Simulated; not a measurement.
The computed numbers are results of PBE, scalar-relativistic (no spin polarisation) in a plane-wave PAW code at 420 eV, 10×10×10 k-mesh, Gaussian smearing of 0.05 eV. The datasets are the program's generated set soft_2.

The calculation on RbXS2, where X is one element, gave:

* Space group: R-3m (No. 166)
* Conventional cell: a = 4.328 Å, b = 4.328 Å, c = 23.049 Å, α = 90.00°, β = 90.00°, γ = 120.00°
* Volume: 31.16 Å³/atom
* Band gap: 2.68 eV
* Smallest direct gap: 2.89 eV
* Bader charges: Rb 0.79; X 1.85; S -1.32 e
* f electrons (orthogonalised atomic orbitals): X 0.25
* Formation energy from the elements (0 K, uncorrected): -1.91 eV/atom
* Bulk modulus (Birch–Murnaghan): 36 GPa
* Pressure derivative B0′: 4.7

Sites: Rb on 3b, X on 3a, S on 6c.

Which element is X?
A. Cs
B. La
C. Ce
D. Pr

B. X is La, so the compound is RbLaS2.

The start was a prototype's sites filled with these elements; the Crystallography Open Database holds the compound in this structure.

Semilocal functionals underestimate band gaps, commonly by a third or more. For elements this heavy, spin–orbit coupling would shift levels and gaps; it isn't included here.

Wall times with 4 atoms in the input, where recorded: PBE fixed-volume relaxation (7 runs), 37 to 49 s each; PBE single point, 55 s. They ran on 2 threads of Arm Neoverse V1. The times give a sense of scale, and aren't a controlled comparison. The hosts were shared, so the times are rough. The program was a development build.
